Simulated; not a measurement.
Relaxing an invented SiSn7 structure

Method: DFT PBE, scalar-relativistic, plane waves, PAW. Cutoff 420 eV, Gaussian smearing, Γ-centred meshes. Cell and atoms relax first on a coarse mesh, the cell is then made exact in the group found at 0.06 to 0.08 Å, and last on a converged mesh; the steps can't lower the symmetry of their start. No spin polarisation.

The guess for SiSn7 was proposed by analogy with related compounds (P-43m, No. 215). Its size is a guess.

```yaml
crystal:
  lattice:
    - [6.35000, 0.00000, 0.00000]
    - [0.00000, 6.35000, 0.00000]
    - [0.00000, 0.00000, 6.35000]
  atoms:
    - { symbol: Si, position: [0.00000, 0.00000, 0.00000] }
    - { symbol: Sn, position: [0.00000, 0.50000, 0.50000] }
    - { symbol: Sn, position: [0.25000, 0.75000, 0.75000] }
    - { symbol: Sn, position: [0.50000, 0.00000, 0.50000] }
    - { symbol: Sn, position: [0.75000, 0.25000, 0.75000] }
    - { symbol: Sn, position: [0.75000, 0.75000, 0.25000] }
    - { symbol: Sn, position: [0.50000, 0.50000, 0.00000] }
    - { symbol: Sn, position: [0.25000, 0.25000, 0.25000] }
```

The zero of energy is the elements' standard structures at the same level; no fitted shifts are applied. The references include grey tin.

Question: What does it relax into?

Answer: The symmetry stays P-43m (No. 215). The volume per atom grows by 7.5 %, from 32.0 to 34.4 Å³. The shortest distance goes from 2.75 Å (Si–Sn and Sn–Sn) to 2.69 Å (Si–Sn). Conventional cell: a = 6.505 Å. Si is surrounded by 4 Sn at 2.69 Å; Sn on a site of symmetry -42m has 4 Sn at 2.86 Å; Sn on a site of symmetry 3m is surrounded by 1 Si at 2.69 Å and 3 Sn at 2.86 Å.

```cif
data_structure
_symmetry_space_group_name_H-M 'P-43m'
_symmetry_Int_Tables_number 215
_cell_length_a 6.5055
_cell_length_b 6.5055
_cell_length_c 6.5055
_cell_angle_alpha 90.000
_cell_angle_beta 90.000
_cell_angle_gamma 90.000
_cell_volume 275.32
loop_
_atom_site_label
_atom_site_type_symbol
_atom_site_symmetry_multiplicity
_atom_site_Wyckoff_symbol
_atom_site_fract_x
_atom_site_fract_y
_atom_site_fract_z
_atom_site_occupancy
Si1 Si 1 a 0.00000 0.00000 0.00000 1
Sn1 Sn 3 c 0.00000 0.50000 0.50000 1
Sn2 Sn 4 e 0.23848 0.76152 0.76152 1
```

Question: Give its energy and gap.

Answer:

| Quantity | Value |
| --- | --- |
| Formation energy | +0.06 eV/atom |
| Gap on the 6×6×6 mesh of the 8-atom cell | 0 eV (a metal) |

The separate elements lie lower, so it is unstable against them.

The last run used Gaussian smearing of 0.10 eV. The zero gap may come from the functional, which often closes small gaps. A later test with randomly moved atoms came back to the same energy, though modes that don't fit the test's cell weren't probed.

Timing: of two of the runs behind this (PBE cell relaxation; inputs of 8 atoms), the shorter needed 36 s of wall time and the longer 2 min, on one thread of Intel Xeon Platinum 8259CL (Skylake/Cascade Lake). Launch command: `dft run input.yaml --threads 1 --pin off --max-ram 2560MiB --backend cpu --events-out ev --progress --plain --runs-dir out`. The hosts were shared, so the times are rough. The program was a development build.
